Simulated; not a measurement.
The calculation used DFT PBE, scalar-relativistic, plane waves, PAW. Plane waves to 420 eV, a 6×6×6 mesh through Γ for the 12-atom cell and 0.10 eV Gaussian smearing; no spin polarisation.

Formation energies are uncorrected and count from the elements' standard states at the same level.

Problem. Find a candidate monoclinic metal that holds Pd and 2 more elements, with a formation energy near −0.30 eV/atom and a density near 7.6 g/cm³, in a cell of 12 atoms. Its symmetry should be C2/m (No. 12).

Solution. Pd3PtSe8, space group C2/m (No. 12). Around Pd on a site of symmetry 2/m lie 6 Se at 2.53–2.55 Å; Pd on a site of symmetry 2 has 6 Se at 2.54–2.56 Å; Pt has 6 Se at 2.53–2.54 Å; around Se on a site of symmetry m lie 1 Pt at 2.53 Å and 2 Pd at 2.54 Å; 2 more sites not described.

```cif
data_structure
_symmetry_space_group_name_H-M 'C2/m'
_symmetry_Int_Tables_number 12
_cell_length_a 10.0260
_cell_length_b 7.5919
_cell_length_c 6.5835
_cell_angle_alpha 90.000
_cell_angle_beta 90.027
_cell_angle_gamma 90.000
_cell_volume 501.11
loop_
_atom_site_label
_atom_site_type_symbol
_atom_site_symmetry_multiplicity
_atom_site_Wyckoff_symbol
_atom_site_fract_x
_atom_site_fract_y
_atom_site_fract_z
_atom_site_occupancy
Pd1 Pd 2 a 0.00000 0.00000 0.00000 1
Pd2 Pd 4 h 0.50000 0.24947 0.50000 1
Pt1 Pt 2 b 0.50000 0.00000 0.00000 1
Se1 Se 4 i 0.62791 0.00000 0.33174 1
Se2 Se 8 j 0.62974 0.75158 0.83512 1
Se3 Se 4 i 0.12753 0.00000 0.33180 1
```

The volume per atom is 20.9 Å³, the density is 7.6 g/cm³ and the formation energy is −0.30 eV/atom. The gap on the 6×6×6 mesh of the 12-atom cell is 0 eV (a metal).

The structure comes from a generated guess, relaxed at this level; another structure or a mixture of phases may lie lower. The answer needn't be unique; the calculation gave this one.

No dispersion correction is applied, so the spacing and binding between layers, chains or molecules are poorly described. These runs have no spin–orbit coupling, which can matter for Pt. The reference form of Se is held partly by dispersion forces, which this level lacks. A structure relaxed within its symmetry needn't be a true minimum.

Wall time of the runs with 12 atoms in the input, where recorded: PBE single point (3 runs), 22 to 88 s each; PBE cell relaxation (2 runs), 2 to 13 min each. They ran on 4 threads of Intel Xeon at 2.5 GHz (Skylake/Cascade Lake). Launch command: `dft run input.yaml --threads 4 --pin off --max-ram 8192MiB --backend cpu --events-out ev --progress --plain --runs-dir out`. This isn't a like-for-like benchmark. The hosts were shared with other jobs. The program was a development build.
